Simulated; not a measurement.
## Is this Al₃Ga₂Sb₅ structure a true minimum?

The cell was found from a structure generator's guess, not taken from experiment.

Method: DFT PBE, scalar-relativistic, plane waves, PAW. Plane waves to 420 eV, a k mesh through Γ of 12×12×12 on the computed 10-atom cell and Gaussian smearing (0.01 eV); no spin polarisation.

The cell below (10 atoms, space group R3m (No. 160)) is relaxed within its symmetry.

```
Al Ga Sb
1.0
     2.19974    1.27002   17.95487
    -2.19974    1.27002   17.95487
     0.00000   -2.54004   17.95487
Al Ga Sb
3 2 5
Direct
  0.94993 0.94993 0.94993
  0.15003 0.15003 0.15003
  0.74988 0.74988 0.74988
  0.55006 0.55006 0.55006
  0.35001 0.35001 0.35001
  0.00001 0.00001 0.00001
  0.60003 0.60003 0.60003
  0.20007 0.20007 0.20007
  0.80001 0.80001 0.80001
  0.39997 0.39997 0.39997
```

For the test it was strained at random (σ = 1.5 % a component), the atoms were moved at random (σ = 0.05 Å), and all was relaxed again on a coarse 6×6×6 mesh (in the run’s order of axes) with 0.20 eV smearing, with no symmetry imposed.

These runs have no spin–orbit coupling, which can matter for Sb.

Question: Does it come back?

Answer: It returns, within 1 meV/atom of the unmoved cell on that mesh and with the same symmetry when read at 0.1 Å (P1 at 0.01 Å, so small strains and shifts remain). No instability shows in this cell; modes of other wave vectors, which need another repeat, aren't tested.

Wall-clock times with 10 atoms in the input, where recorded: PBE single point, 23 s; PBE cell relaxation (2 runs), 8.4 to 13 min each. They ran on 4 threads of Intel Xeon at 2.5 GHz (Skylake/Cascade Lake). Launch command: `dft run input.yaml --threads 4 --pin off --max-ram 8192MiB --backend cpu --events-out ev --progress --plain --runs-dir out`. The times give a sense of scale, and aren't a controlled comparison. The hosts were shared, and the program was a development build.
